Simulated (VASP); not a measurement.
**Results of a VASP single-point calculation on CsI (rocksalt)**

POSCAR

```
Cs I
 1.0000000000000000
     0.0000000000000000    3.8932108409122783    3.8932108409122783
     3.8932108409122783   -0.0000000000000000    3.8932108409122783
     3.8932108409122783    3.8932108409122783   -0.0000000000000000
 Cs  I
   1   1
Cartesian
  0.0000000000000000 -0.0000000000000000 -0.0000000000000000
  3.8932108409122783  3.8932108409122783  3.8932108409122783
```

* gap between bands v and c: 4.46 eV
* least direct gap: 4.46 eV

Band v is the last that the valence electrons fill when counted band by band, and c is the next. Levels in eV from the top of v:

```
point    v−1      v     c   c+1
    Γ   0.00   0.00  4.46  6.16
    X  -0.10  -0.10  4.85  6.62
    W  -0.23  -0.23  6.13  6.13
    K  -0.27  -0.22  5.50  7.16
    L  -0.33  -0.33  6.28  6.83
```

Question: Which of these levels of theory gave these results?
A. PBEsol
B. PBE
C. PBE0
D. LDA
E. HSE06
F. r²SCAN
G. PBE with spin–orbit coupling

Answer: F.

The INCAR was:

```
LELF = .TRUE.
NELM = 120
LREAL = .FALSE.
EDIFF = 1E-7
LASPH = .TRUE.
NBANDS = 15
LCHARG = .TRUE.
NSW = 0
SIGMA = 0.01
ISMEAR = 0
ISIF = 2
IBRION = -1
ALGO = Normal
METAGGA = R2SCAN
PREC = Accurate
LWAVE = .FALSE.
ENCUT = 520
```

The r2SCAN single point behind this (2 atoms in its input) needed 2.4 min on one MPI rank of Intel Xeon Platinum 8488C. Launch command: `mpirun -np 1 vasp_std`. The host was shared, so the time is rough.
